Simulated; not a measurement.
## Equation of state of iridium, fcc

Computed with DFT, LDA (PW92), plane waves (420 eV) with PAW, scalar-relativistic. The PAW files were generated under PBE, with cores re-solved for the functional.

The cell is scaled uniformly from the relaxed one, with fractional coordinates and shape fixed. Energies are extrapolated to zero smearing, pressures are those at the given smearing. Magnetic state: non-magnetic.

```
V (Å³/atom)  E − E₀ (meV/atom)  P (GPa)
     12.183              321.6    70.78
     12.737              130.1    41.29
     13.291               29.3    18.06
     13.845               -0.1    -0.23
     14.398               26.8   -14.60
     14.952               97.7   -25.86
     15.506              203.1   -34.62
```

Task: Fit a third-order Birch-Murnaghan equation.

Result: V₀ = 13.84 Å³/atom, B₀ = 405 GPa, B₀′ = 5.0.

Timing: 7 timed runs behind this took 2.7 to 2.8 s of wall time each (median 2.7 s), on 4 threads (processor not recorded). The program was a development build.
